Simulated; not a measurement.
Trial structures of SiP₇: starts and ends

Method: DFT PBE, scalar-relativistic, plane waves, PAW. All cells share a 420 eV cutoff and Γ-centred k meshes spaced about 0.3 Å⁻¹ or finer (0.25 for metals, 2π included). No spin polarisation in the final relaxations.

Each guess was relaxed in cell and atoms at zero pressure, within the symmetry of its start. Temperature and zero-point effects are left out. Coordination counts P atoms around Si (those within 1.25 times the shortest such distance or 1.15 times the sum of covalent radii; a plus sign parts nearer from farther groups).

| guess | made from | start group | V start (Å³/atom) | end group | V end (Å³/atom) | coordination at the end | gap on mesh (eV) | E over the lowest end (meV/atom) |
| --- | --- | --- | --- | --- | --- | --- | --- | --- |
| 1 | a cell proposed by chemical analogy | P-3m1 | 19.0 | P-3m1 | 21.8 | Si 3 | 0 | 48 |
| 2 | a cell proposed by chemical analogy | Pm | 18.8 | Pm | 19.0 | Si 3 | 0 | 60 |
| 3 | a cell proposed by chemical analogy | Pm-3m | 18.5 | Pm-3m | 14.8 | Si 6 | 0 | 57 |
| 4 | random cell | Fmmm | 23.8 | ? | ? | ? | ? | ? |
| 5 | a cell proposed by chemical analogy | R3m | 18.5 | R3m | 16.6 | Si 3+3 | 0 | 0 |

Guess 4 as it starts:

```xyz
8
Lattice="0.0000 5.5906 5.5984 3.0453 0.0000 5.5984 3.0453 5.5906 0.0000" Properties=species:S:1:pos:R:3 pbc="T T T"
Si    3.0453    5.5906    5.5984
P     3.0453    3.7458    7.8664
P     3.0453    7.4354    3.3305
P     3.0453    3.7458    3.3305
P     3.0453    7.4354    7.8664
P     3.0453    8.9312    5.5984
P     3.0453    2.2500    5.5984
P     0.0000    0.0000    0.0000
```

Q: Fill in the missing row: what does this guess relax into, and where does it rank?

A: It ends in space group Fmmm (No. 69), with a = 4.937 Å, b = 6.952 Å, c = 13.811 Å, 14.8 Å³/atom and no gap. It lies 54 meV/atom over the lowest end, within the noise of guess 1 and within the noise of guess 3. Counting P atoms around Si, this end has Si 6 and the lowest (guess 5) has Si 3+3. This end holds P–P bonds in all directions (shortest 2.42 Å); the lowest (guess 5) holds P–P nets (shortest 2.27 Å).

```xyz
8
Lattice="0.0000 3.4761 6.9057 2.4685 0.0000 6.9057 2.4685 3.4761 0.0000" Properties=species:S:1:pos:R:3 pbc="T T T"
Si    2.4685    3.4761    6.9057
P     2.4685    1.7569    5.1780
P     2.4685    5.1954    8.6335
P     2.4685    5.1954    5.1780
P     2.4685    1.7569    8.6335
P     2.4685    3.4761   10.3430
P     2.4685    3.4761    3.4685
P     0.0000    0.0000    0.0000
```

Energies over the elements count from the elements' standard structures at the same level, with no fitted energy shifts. The references include black phosphorus.

Q: Is the lowest end bound against the elements?

A: Too close to call: its formation energy is +0.03 eV/atom. The formation energy is too near zero to say whether this cell lies below the elements.

The k mesh leaves some 4 meV/atom of noise in the energy of each metallic cell. No dispersion correction is applied, so the spacing and binding between layers, chains or molecules are poorly described (P-3m1, Pm), and this can change margins and order among such cells. In R3m, Fmmm, Pm-3m, Pm an odd number of electrons in the primitive cell allows no gap without spin; a larger cell or a magnetic state could open one. A magnetic state wasn't ruled out in cells without spin, among them R3m, Fmmm, Pm-3m, Pm. The reference form of P is held partly by dispersion forces, which this level lacks. With atoms moved at random, R3m and Fmmm came back. Without a clear test, and held by symmetry: P-3m1, Pm-3m and Pm. A lower structure may well exist outside this small set. Some candidate types were left out of the draw beforehand, so a known form may be missing.

The random cell has in effect found a simple cubic framework with octahedral Si. Pm-3m, with the same volume and Si coordination, is probably another ordering of Si on that framework, and the energies don't separate the two. R3m lies lower and is less dense, with P–P contacts of 2.27 Å against 2.42 Å in Fmmm. This suggests a Peierls-type distortion like that of the heavier group 15 elements: the half-filled p shell favours three short, strong bonds over six stretched ones, and the Si environment splits into 3+3 accordingly. Threefold Si alone doesn't set the order, since P-3m1 and Pm also have it and lie well above R3m. Si brings one valence electron fewer than P, so the distortion needn't open a gap even where it strengthens the bonds. The return of Fmmm after random displacements doesn't show that its framework resists this distortion, because the alternating short and long bonds along all three cubic axes don't fit its primitive cell.

Run times: 10 of the runs behind this (PBE cell relaxation; inputs of 8 to 16 atoms) needed 11 s to 11 min of wall time each (median 92 s), on one thread of Intel Xeon at 2.7 GHz. Launch command: `dft run input.yaml --threads 1 --pin off --max-ram 2560MiB --backend cpu --events-out ev --progress --plain --runs-dir out`. The hosts were shared, and the program was a development build.
